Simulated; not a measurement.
Theory: DFT PBE, scalar-relativistic, plane waves, PAW. All cells share a 420 eV cutoff and Γ-centred k meshes spaced about 0.3 Å⁻¹ or finer (0.25 for metals, 2π included). No spin polarisation.

Temperature and zero-point effects are left out.

Two relaxed structures of Mg3Se4:

A.

```xyz
7
Lattice="7.5135 -1.6129 0.0000 7.5135 1.6129 0.0000 -3.1724 0.0000 6.4806" Properties=species:S:1:pos:R:3 pbc="T T T"
Mg    0.0000    0.0000    0.0000
Mg    8.9114    0.0000    4.6655
Mg    2.9432    0.0000    1.8151
Se    6.5128    0.0000    6.2287
Se    5.3419    0.0000    0.2518
Se   11.4680    0.0000    3.7180
Se    0.3866    0.0000    2.7625
```

B.

```xyz
7
Lattice="4.3856 -5.5237 0.0000 4.3856 5.5237 0.0000 0.0000 0.0000 3.2644" Properties=species:S:1:pos:R:3 pbc="T T T"
Mg    2.1928   -2.7618    1.6322
Mg    2.1928    2.7618    1.6322
Mg    0.0000    0.0000    0.0000
Se    2.1698    0.0000    1.6322
Se    6.6013    0.0000    1.6322
Se    4.3856   -2.8007    0.0000
Se    4.3856    2.8007    0.0000
```

Question: Which would you expect to be lower, and how large is the difference?

Answer: A is lower, by 37 meV/atom. A has space group C2/m (No. 12), 22.4 Å³/atom and no gap on its mesh; B has space group Cmmm (No. 65), 22.6 Å³/atom and no gap. Counting Se atoms around Mg (those within 1.25 times the shortest such distance or 1.15 times the sum of covalent radii, 1.27 where that leaves under three), A and B both have Mg 6. Both come from trial cells of a structure search, whose lowest cell (P-3m1, 22.7 Å³/atom) lies 140 meV/atom below the lower of the two.

Cells relaxed within their symmetry can be saddle points. Some structure types and database cells were kept out of the candidates from the start, so a known form may be missing.

Time and hardware: 3 of the runs behind this (PBE cell relaxation; inputs of 7 atoms) took 2.2 to 10 min of wall time each, on one thread of Arm Neoverse V2. Launch command: `dft run input.yaml --threads 1 --pin off --max-ram 2560MiB --backend cpu --events-out ev --progress --plain --runs-dir out`. The hosts were shared, so the times are rough. The program was a development build.
